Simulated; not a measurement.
**Two states of KRe**

```xyz
8
Lattice="1.6782 2.9356 -5.2616 -3.4868 5.9761 0.0172 1.9067 3.0972 5.4319" Properties=species:S:1:pos:R:3 pbc="T T T"
K    -3.3311    6.0555   -0.0232
K     0.1935    6.1599    5.3215
K     1.8218    3.1966    0.1200
Re    0.0745    6.1574   -0.0013
Re    1.5565    5.1400    2.6950
K     0.1834    8.1328    2.8885
Re    1.8784    4.9224   -2.4664
Re    0.0633    7.8960   -2.4910
```

Single point with PBE. Cutoff 420 eV, PAW datasets, 4×3×4 (shifted by 0.5, 0.5, 0.5 steps) k mesh, fermi-dirac filling (width 0.1 eV).

State A: Re4 up, Re5 up, Re7 down, Re8 down (collinear spin). State B: Re4 up, Re5 down, Re7 up, Re8 down (collinear spin).

Q: Which state is lower, and how do they differ?

A: State B is lower by 4.8 meV an atom at zero smearing; in free energy at this smearing B lies -3.8 meV an atom from A. So small a gap isn't resolved on this mesh where a state is a metal.

```
state  free energy (meV/atom)  largest moment in a small sphere (μB)  net moment (μB/cell)  gap on mesh (eV)  pressure (GPa)  largest force (eV/Å)
    A                     3.8                                   2.49                  0.37             metal            -6.0                  2.25
    B                     0.0                                   2.52                  0.79             metal            -6.1                  2.41
```

Origin: a cell with a point defect, so it need not be a known compound. Caveats: the k mesh is coarse if the cell is a metal; atoms or cell far from equilibrium.

Run times: of two timed runs behind this (inputs of 8 atoms), the shorter took 2.4 min of wall time and the longer 3 min, on one thread (processor not recorded). The program was a development build.
